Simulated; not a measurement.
Method: DFT PBE, scalar-relativistic, plane waves, PAW. Settings: cutoff 420 eV, Γ-centred meshes spaced at most about 0.3 Å⁻¹, and about 0.25 Å⁻¹ or finer for metals (2π included), Gaussian smearing. No spin polarisation.

Temperature and zero-point effects are left out.

Two forms of Ge3Pt were relaxed alike.

A.

Space group R-3m:H (No. 166). a = 7.803 Å, b = 7.803 Å, c = 8.258 Å, α = 90.00°, β = 90.00°, γ = 120.00°
```json
{"atom": "Ge", "site": "18h", "symmetry": ".m", "x": "0.1408", "y": "0.8592", "z": "0.6218"}
{"atom": "Pt", "site": "6c", "symmetry": "3m", "x": "0.0000", "y": "0.0000", "z": "0.1703"}
```

B.

Space group Pm-3n (No. 223). a = 5.245 Å, b = 5.245 Å, c = 5.245 Å, α = 90.00°, β = 90.00°, γ = 90.00°
```
atom  site  symmetry       x       y       z
  Ge    6c     -4m.2  0.0000  0.5000  0.2500
  Pt    2a      m-3.  0.0000  0.0000  0.0000
```

Question: Which is lower in energy, and by how much?

Answer: A is lower, by 154 meV/atom. A has space group R-3m (No. 166), 18.1 Å³/atom and no gap on its mesh; B has the A15 type, space group Pm-3n (No. 223), 18.0 Å³/atom and no gap. Counting Ge atoms around Pt (those within 1.25 times the shortest such distance or 1.15 times the sum of covalent radii, 1.27 where that leaves under three; a plus sign parts nearer from farther groups), A has Pt 3+3+3 and B has Pt 12. B holds Ge–Ge chains (shortest 2.62 Å); in A the shortest Ge–Ge distance is 2.70 Å, near bonding range too. In A, around Ge lie 1 Pt at 2.56 Å, 4 Ge at 2.70–2.77 Å, 1 Pt at 2.80 Å and 1 Pt at 3.15 Å; around Pt lie 3 Ge at 2.56 Å, 3 Ge at 2.80 Å, 1 Pt at 2.81 Å and 3 Ge at 3.15 Å. In B, around Ge lie 2 Ge at 2.62 Å, 4 Pt at 2.93 Å and 8 Ge at 3.21 Å; Pt is surrounded by 12 Ge at 2.93 Å. Both come from invented guesses.

Spin–orbit coupling, which can matter for Pt, is left out. Cells relaxed within their symmetry can be saddle points.
